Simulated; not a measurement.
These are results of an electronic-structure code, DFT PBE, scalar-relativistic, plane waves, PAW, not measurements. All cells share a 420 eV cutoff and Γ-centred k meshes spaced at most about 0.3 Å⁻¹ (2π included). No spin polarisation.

Temperature and zero-point effects are left out.

Compare these two cells of Zn4SeS3, each relaxed at this level.

A.

Space group P3m1 (No. 156). a = 3.895 Å, b = 3.895 Å, c = 12.787 Å, α = 90.00°, β = 90.00°, γ = 120.00°
```
atom  site  symmetry       x       y       z
  Zn    1c       3m.  0.6667  0.3333  0.0000
  Zn    1c       3m.  0.6667  0.3333  0.5113
  Zn    1a       3m.  0.0000  0.0000  0.2444
  Zn    1a       3m.  0.0000  0.0000  0.7552
  Se    1a       3m.  0.0000  0.0000  0.4385
   S    1c       3m.  0.6667  0.3333  0.1850
   S    1c       3m.  0.6667  0.3333  0.6954
   S    1a       3m.  0.0000  0.0000  0.9401
```

B.

Space group P-43m (No. 215). a = 5.516 Å, b = 5.516 Å, c = 5.516 Å, α = 90.00°, β = 90.00°, γ = 90.00°
```json
{"atom": "Zn", "site": "4e", "symmetry": ".3m", "x": "0.7436", "y": "0.7436", "z": "0.7436"}
{"atom": "Se", "site": "1a", "symmetry": "-43m", "x": "0.0000", "y": "0.0000", "z": "0.0000"}
{"atom": "S", "site": "3c", "symmetry": "-42.m", "x": "0.5000", "y": "0.5000", "z": "0.0000"}
```

Question: Which form is favoured at zero pressure, and by what margin per atom?

Answer: B is lower, by 5 meV/atom. A has Se and S ordered on wurtzite sites, space group P3m1 (No. 156), 21.0 Å³/atom and a gap of 1.51 eV on its mesh; B has Se and S ordered on zinc blende sites, space group P-43m (No. 215), 21.0 Å³/atom and a gap of 1.73 eV. Counting S or Se atoms around Zn (for each partner element, those within 1.25 times its shortest distance or 1.15 times the sum of covalent radii, where it is the nearest in units of that sum or under 1.3), A and B both have Zn 4. Both come from invented guesses. Shaken at random and relaxed again, B came back.

Kohn–Sham gaps at this level usually fall short of measured ones. Cells without such a test can be saddle points.
